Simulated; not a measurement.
Level of theory: DFT PBE, scalar-relativistic, plane waves, PAW. All cells share a 420 eV cutoff and Γ-centred k meshes spaced at most about 0.3 Å⁻¹ (about 0.25 or finer for metals, 2π included). No spin polarisation.

These are static total energies at zero pressure.

**Question.** Which of these relaxed structures of MgCd2Se3 is the lowest in energy?
A. Space group I4/mmm (No. 139), tetragonal, a = 4.008 Å, c = 17.041 Å. Mg is surrounded by 6 Se at 2.79–2.83 Å; around Cd lie 6 Se at 2.83–2.89 Å; Se on a site of symmetry 4/mmm is surrounded by 4 Mg at 2.83 Å and 2 Cd at 2.84 Å; Se on a site of symmetry 4mm is surrounded by 1 Mg at 2.79 Å and 5 Cd at 2.83–2.89 Å.
B. Space group Cmmm (No. 65), orthorhombic, a = 7.096 Å, b = 11.224 Å, c = 4.258 Å. Around Mg lie 2 Se at 2.41 Å; around Cd lie 4 Se at 2.80 Å and 2 Se at 3.32 Å; around Se on a site of symmetry m2m lie 1 Mg at 2.41 Å and 4 Cd at 2.80 Å; Se on a site of symmetry mmm is surrounded by 4 Cd at 3.32 Å.
C. Space group P6/mmm (No. 191), hexagonal, a = 5.292 Å, c = 5.554 Å. Mg is surrounded by 2 Se at 2.78 Å and 6 Se at 3.06 Å; Cd has 2 Se at 2.78 Å, 3 Se at 3.06 Å and 3 Cd at 3.06 Å; Se on a site of symmetry -6m2 has 2 Cd at 2.78 Å, 3 Mg at 3.06 Å and 3 Se at 3.06 Å; Se on a site of symmetry 6/mmm is surrounded by 2 Mg at 2.78 Å and 6 Cd at 3.06 Å.

**Answer.** A. The next of these, C, lies 0.33 eV/atom higher. Counting Se atoms around Cd and Mg (those within 1.25 times the shortest such distance or 1.15 times the sum of covalent radii, 1.27 where that leaves under three; a plus sign parts nearer from farther groups): A has Mg 6, Cd 6; C has Mg 2+6, Cd 2+3; B has Mg 2, Cd 4+2. All come from invented guesses. The lowest form computed isn't among them: it has Mg and Cd ordered on wurtzite sites, space group P3m1 (No. 156), 28.8 Å³/atom and lies 115 meV/atom below the best shown.

Cells relaxed within their symmetry can be saddle points. Some types were kept out of the candidates beforehand, so the set may lack a known form.
